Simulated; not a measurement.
Theory: DFT PBE, scalar-relativistic, plane waves, PAW. All cells share a 420 eV cutoff and Γ-centred k meshes spaced at most about 0.3 Å⁻¹ (about 0.25 or finer for metals, 2π included). No spin polarisation.

All energies are static (0 K, no zero-point motion).

Two forms of Ag₃IO were relaxed alike.

A.

```
CELL_PARAMETERS angstrom
5.35969 0.00000 0.00000
0.00000 5.35969 0.00000
0.00000 0.00000 5.35969
ATOMIC_POSITIONS crystal
Ag 0.50000 0.00000 0.00000
Ag 0.00000 0.50000 0.00000
Ag 0.00000 0.00000 0.50000
I 0.00000 0.00000 0.00000
O 0.50000 0.50000 0.50000
```

B.

```
CELL_PARAMETERS angstrom
4.65864 0.00000 0.00000
0.00000 4.65864 0.00000
0.00000 0.00000 4.65864
ATOMIC_POSITIONS crystal
Ag 0.50000 0.00000 0.00000
Ag 0.00000 0.50000 0.00000
Ag 0.00000 0.00000 0.50000
I 0.50000 0.50000 0.50000
O 0.00000 0.00000 0.00000
```

Question: Which placement of the atoms is lower in energy, and by how much?

Answer: B is lower, by 1.06 eV/atom. The two share one framework of sites and differ in which element sits where. A has the antiperovskite type, space group Pm-3m (No. 221), 30.8 Å³/atom and no gap on its mesh; B has the antiperovskite type, space group Pm-3m (No. 221), 20.2 Å³/atom and no gap. Counting I or O atoms around Ag (for each partner element, those within 1.25 times its shortest distance or 1.15 times the sum of covalent radii, where it is the nearest in units of that sum or under 1.3), A has Ag 2 and B has Ag 6. The denser one is the lower, and pressure would at first widen the difference. In A, Ag is surrounded by 2 I at 2.68 Å, 4 O at 3.79 Å and 8 Ag at 3.79 Å; I has 6 Ag at 2.68 Å; around O lie 12 Ag at 3.79 Å (long contacts). In B, Ag has 2 O at 2.33 Å, 4 I at 3.29 Å and 8 Ag at 3.29 Å; I has 12 Ag at 3.29 Å; O has 6 Ag at 2.33 Å. Both come from invented guesses.

These runs have no spin–orbit coupling, which can matter for I. The zero gap of Pm-3m at 30.8 Å³/atom, Pm-3m at 20.2 Å³/atom may come from the functional, which often closes small gaps.
